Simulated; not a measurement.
**SnCl2: the band gap up the ladder of functionals**

One table from this session's results is given with a row withheld; the runs are named, their logs left out.

Program: an electronic-structure code. PAW datasets, plane waves. The cell comes from a prototype generator: it can be a known phase or a hypothetical one. Spin polarisation is off.

**The cell**

The cell was relaxed beforehand with r2SCAN.

The sheet's in-plane cell has a = 4.038 Å, b = 4.038 Å (γ = 120.0°), and its outermost atoms lie 3.40 Å apart along the normal. Around Sn lie 6 Cl at 2.88 Å; around Cl lie 3 Sn at 2.88 Å.

Structure file:

```
CELL_PARAMETERS angstrom
4.03797 0.00000 0.00000
-2.01898 3.49698 0.00000
0.00000 0.00000 29.90859
ATOMIC_POSITIONS crystal
Sn 0.33333 0.66667 0.30092
Cl 0.66667 0.33333 0.35768
Cl 0.66667 0.33333 0.24415
```
The sheet repeats along a and b alone.

Set-up of the first run:

File input.yaml:

```yaml
crystal:
  lattice:
    - [4.0379667424, 0.0, 0.0]
    - [-2.0189833712, 3.4969817786, 0.0]
    - [0.0, 0.0, 29.9085872008]
  atoms:
    - { symbol: Sn, position: [0.3333333333, 0.6666666667, 0.3009169219] }
    - { symbol: Cl, position: [0.6666666667, 0.3333333333, 0.3576790354] }
    - { symbol: Cl, position: [0.6666666667, 0.3333333333, 0.2441548084] }
  periodic: [true, true, false]
kpoints:
  mp_grid: { grid: [12, 12, 1] }
  band_path:
    path:
      - [0, 0, 0]
      - [0.5, 0, 0]
      - [0.3333333333333, 0.3333333333333, 0]
      - [0, 0, 0]
    npoints: 10
hamiltonian:
  xc: pbe
scf:
  occupations: { method: fermi_dirac, width: 0.02 }
  n_extra_bands: 4
output:
  forces: true
  stress: true
  eigenvalues: true
  write_density: true
  write_potential: true
  elf: true
  volumetric_format: npy
```

The run is started by

```sh
$ dft run input.yaml --threads 2 --pin off --max-ram 29491MiB --backend cpu --events-out ev --progress --plain --runs-dir out
```

Among the steps run: PBE band path; r2SCAN at the same geometry; HSE06; Single point with PBE+SOC; PBE0; LDA; HSE06+SOC at the same geometry; Single point with r2SCAN0; Single point with r2SCANh.

One table of the session follows, with a row left open; its other results are not shown here.

```
    level  gap (eV)
      PBE      2.75
   r2SCAN      2.96
    HSE06      3.51
  PBE+SOC         ?
     PBE0      4.22
      LDA      2.65
HSE06+SOC      3.45
  r2SCAN0      4.36
  r2SCANh      3.52
```

Q: Estimate the row for PBE+SOC from the others.

**Answer.** gap (eV): 2.70. In the column «gap (eV)» it lies between LDA (2.65) and PBE (2.75).

Meshes: PBE 12×12×1, r2SCAN 12×12×1, HSE06 6×6×1, PBE+SOC 12×12×1, PBE0 6×6×1, LDA 12×12×1, HSE06+SOC 6×6×1, r2SCAN0 6×6×1, r2SCANh 6×6×1

Against HSE06, PBE is short by 0.76 eV, at 78 % of it, and r2SCAN 84 %. PBE0 lies 0.71 eV above HSE06, which differs from it by screening the long-range exchange.

Caveats from the session: Warnings in the runs' records: xc potential rough in thin density, stress exchange threshold loose, stress scf threshold loose.

Time and hardware: 9 timed runs behind this (inputs of 3 atoms) took 7.1 to 75 s of wall time each (median 28 s), on 2 threads of AMD EPYC 7R13 (Zen 3), plus one NVIDIA H100 GPU for 6 of the runs. Among them: LDA single point, 7.1 s on 2 threads; PBE band structure, 11 s on 2 threads; r2SCAN single point, 21 s on 2 threads; HSE06 single point, 44 s on one NVIDIA H100 GPU, with 2 threads; r2SCAN0 single point, 45 s on one NVIDIA H100 GPU, with 2 threads; r2SCANh single point, 75 s on one NVIDIA H100 GPU, with 2 threads. Each time covers all that its run computed. The hosts were shared, so the times are rough. The program was a development build.
